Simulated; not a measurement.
Crystal: TiAs.

```
Ti As
1.0
     3.58633    0.00000    0.00000
     0.00000    3.58633    0.00000
     0.00000    0.00000    2.80932
Ti As
1 1
Direct
  0.00000 0.00000 0.00000
  0.50000 0.50000 0.00000
```

The cell was built by a generator and needn't be a form met in nature.

| Quantity | Value |
| --- | --- |
| Program | unnamed code |
| Task | relaxation of cell and atoms |
| Functional | revPBE |
| Dispersion | D4 |
| Potentials or basis | built-in PAW |
| Cutoff | 420 eV (not typed: the program's choice for these potentials) |
| k mesh | 8 × 8 × 9 |
| Occupations | fermi-dirac, width 0.05 eV |
| Spin | no spin polarisation |

At the start: volume 18.07 Å³/atom.

Q: Where does the relaxation end?

A: It ends after 5 steps and the volume is 18.48 Å³/atom (+2.3 %); space group P4/mmm (No. 123, to 0.05 Å).

The path:
| step | energy change (eV) | largest force (eV/Å) | volume (Å³) |
| --- | --- | --- | --- |
| 1 | 0.0000 | 0.0000 | 36.13 |
| 2 | -0.0053 | 0.0000 | 37.29 |
| 3 | -0.0068 | 0.0000 | 36.97 |
| 4 | -0.0068 | 0.0000 | 36.95 |
| 5 | -0.0070 | 0.0000 | 36.95 |

Final structure:
```
Ti As
1.0
     3.59663    0.00000    0.00000
     0.00000    3.59663    0.00000
     0.00000    0.00000    2.85655
Ti As
1 1
Direct
  0.00000 0.00000 0.00000
  0.50000 0.50000 0.00000
```

Caveat: the plane-wave basis is chosen anew once the cell has moved, so the energies of steps on either side of that aren't comparable; pairwise dispersion overbinds metals, which lowers pressure and volume; the PAW data sets come from PBE, with cores solved anew for the run's functional, which leaves a small shift of forces and pressure.

Time and hardware: the revPBE+D4 cell relaxation behind this (2 atoms in its input) took 8.3 s of wall time on 2 threads of Arm Neoverse V1, with a peak memory of 0.36 GiB. The command was `dft run input.yaml --threads 2 --pin off --max-ram 5632MiB --backend cpu --events-out ev --progress --plain --runs-dir out`. The host was shared, and the program was a development build.
